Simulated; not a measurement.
Input

```yaml
crystal:
  lattice:
    - [6.1747556558, 0.0, 0.0]
    - [0.0, 6.1747556558, 0.0]
    - [0.0, 0.0, 6.1747556558]
  atoms:
    - { symbol: Sn, position: [0.0, 0.0, 0.0] }
    - { symbol: Sn, position: [0.5, 0.5, 0.5] }
    - { symbol: Sn, position: [0.25, 1.0, 0.5] }
    - { symbol: Sn, position: [0.75, 1.0, 0.5] }
    - { symbol: Sn, position: [0.5, 0.25, 0.0] }
    - { symbol: Sn, position: [0.5, 0.75, 0.0] }
    - { symbol: Sn, position: [0.0, 0.5, 0.25] }
    - { symbol: Sn, position: [0.0, 0.5, 0.75] }
hamiltonian:
  xc: revpbe
  pseudopotentials:
    kind: paw
    paw:
      Sn: "pseudopotentials/Sn.paw"
basis:
  ecutwfc: 420
  fft_grid_basis: typed
kpoints:
  mp_grid: { grid: [6, 6, 6], shift: [0, 0, 0] }
magnetization:
  spin_polarized: false
scf:
  occupations: { method: fermi_dirac, width: 0.1 }
```

and its output:

```
Engine: dft, aarch64-unknown-linux-gnu
Pseudopotentials: kind: paw
Pseudopotential: Sn, paw, valence charge 14, recommended cutoff 420 eV (normal) 
Functional definition: revPBE
  parameter kappa = 1.245
  parameter beta = 0.06672455060314922
  exchange = pbe_x(kappa = kappa, mu = beta*pi^2/3)
  correlation = pbe_c(beta = beta)
Crystal: 8 atoms, lattice volume = 235.429 Å³
Basis set: ecut = 420 eV, 4625 PW (Γ)
Bands: 64, of which v1, the nominal top of the filled ones, is band 56 counted from 1 (55 counted from 0)
Symmetry: 48 space group operations
Space group: Pm-3n (ITA 223), of the structure as read, at distance tolerance 6.2e-5 Å
k-points: 20 of 216
Non-local potential: Sn, projectors of the file, l = 0: 2, l = 1: 2, l = 2: 2, l = 3: 2
PAW form: soft (Blöchl's): semilocal exchange-correlation on the pseudo side does not see the compensation charge
PAW frozen core: Sn, regenerated for the run's functional, and the local potential with it (the file was generated under x = pbe(κ = 0.804, μ = 0.2195149727645171), c = pbe(β = 0.06672455060314922))
PAW one-centre angular grid: Sn, 590 points (default); XC on 64 Gauss nodes
Initial density: superposition of atomic densities (neutral atoms: chi_scale 0, normalization atom), corrected by the library's trained network
Initial wavefunctions: pseudopotential atomic-orbital guess
Functional: x = revpbe(κ = 1.245, μ = 0.2195149727645171), c = pbe(β = 0.06672455060314922)
SCF iter   1: F=—  HF=-48241.515273 eV  |F-HF|=—  |Δ(HF+E_count)|=         —  Δρ=1.98e-3  dr2=5.70e-3  ethr=1.77e-3  ⟨swp⟩=6.2  Hψ=4831  notcnv=0
SCF iter   2: F=—  HF=-48241.507826 eV  |F-HF|=—  |Δ(HF+E_count)|=   7.45e-3  Δρ=5.74e-4  dr2=7.61e-4  ethr=5.09e-6  ⟨swp⟩=2.4  Hψ=2637  notcnv=0
SCF iter   3: F=—  HF=-48241.508035 eV  |F-HF|=—  |Δ(HF+E_count)|=   2.09e-4  Δρ=3.24e-4  dr2=2.91e-4  ethr=6.80e-7  ⟨swp⟩=1.5  Hψ=1300  notcnv=0
SCF iter   4: F=—  HF=-48241.508092 eV  |F-HF|=—  |Δ(HF+E_count)|=   5.69e-5  Δρ=6.27e-5  dr2=7.49e-6  ethr=2.60e-7  ⟨swp⟩=2.0  Hψ=1607  notcnv=0
SCF iter   5: F=—  HF=-48241.508069 eV  |F-HF|=—  |Δ(HF+E_count)|=   2.30e-5  Δρ=1.14e-5  dr2=3.83e-7  ethr=6.68e-9  ⟨swp⟩=2.0  Hψ=2412  notcnv=0
SCF iter   6: F=-48241.508069 eV  HF=-48241.508069 eV  |F-HF|=2.18e-9  |Δ(HF+E_count)|=   1.86e-8  Δρ=5.19e-6  dr2=4.19e-8  ethr=8.93e-11  ⟨swp⟩=3.2  Hψ=2813  notcnv=0
SCF 1 converged in 6 iterations: F = -48241.508069 eV  dr2 = 4.19e-8
SCF converged after 6 iterations
Free energy (F): -48241.508069 eV
Harris-Foulkes:  -48241.508069 eV  (|F-HF|=2.18e-9)
Internal energy: -48241.337876 eV  (E = F + TS)
E sigma→0 (E₀):  -48241.422972 eV
Entropy (-TS):   -0.170194 eV (-21.274 meV/atom)
Fermi energy:    9.866578 eV
--- Per-component energies (eV) ---
  E_band       = -760.987839
  E_kinetic    = 1478.953015
  E_local      = -7069.403422  (includes V_loc(G=0)·N_el)
  E_nonlocal   = -266.306707
  E_hartree    = 4338.172314
  E_xc         = -3063.560163
  E_vxc        = -761.925953  (∫ρ·V_xc dr)
  E_paw        = -33122.010200  (= ΣΔE_a)
  E_vpaw       = -2818.635262  (= ΣTr[D̂ρ^β])
  E_aug_tail   = -0.000003  (compensation charges beyond the density's cutoff)
  E_ewald      = -10537.334852
  E_core_change = 0.152142  (= ΣΔE_core)
  E_smearing   = -0.170194  (= −TS)
  E_closure    = -0.000000  (closes the sum)
  Σ components = -48241.508069   (vs F -48241.508069, Δ=0.00e0)
```

Launched by

```sh
dft run input.yaml --threads 4 --pin off --max-ram 8192MiB --backend cpu --events-out ev --progress --plain --runs-dir out
```

On 4 threads of Arm Neoverse V1 (shared host) this took about 3.9 s of wall time and 15 s of CPU time, with 0.72 GiB at the peak.
